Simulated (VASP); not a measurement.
RbBr (a cell with a defect), 8 atoms in the cell. The cell holds a defect, 8 atoms: a = 6.673 Å, b = 6.687 Å, c = 8.374 Å, α = 63.16°, β = 112.75°, γ = 92.38°. The cell was built by a generator and needn't be a form met in nature.

* Program: VASP 6.6.1
* Task: single point
* Functional: PBE
* Potentials or basis: VASP PAW PBE potentials, release 64 (Rb_sv, Br)
* Cutoff: 520 eV
* k mesh: 3 × 3 × 2
* Occupations: fermi-dirac, width 0.05 eV
* Spin: no spin polarisation
* Dipole correction: no
* Further INCAR settings: ALGO = Fast; EDIFF = 1e-06; NBANDS = 42

Potentials or basis: VASP PAW PBE potentials, release 64 (Rb_sv, Br).

Launch:

```sh
$ cat potpaw_PBE.64/Rb_sv/POTCAR potpaw_PBE.64/Br/POTCAR > POTCAR
$ mpirun -np 1 vasp_std > vasp.out
```

Hardware: 1 thread of AMD EPYC 9R45 96-Core Processor (Zen 5), on a shared host.

How long does it take, and how much memory?

Run time: 2.5 min on 1 thread of AMD EPYC 9R45 96-Core Processor (Zen 5), on a shared host, peak memory 0.41 GiB. Counts: scf iterations 21, k points 10.
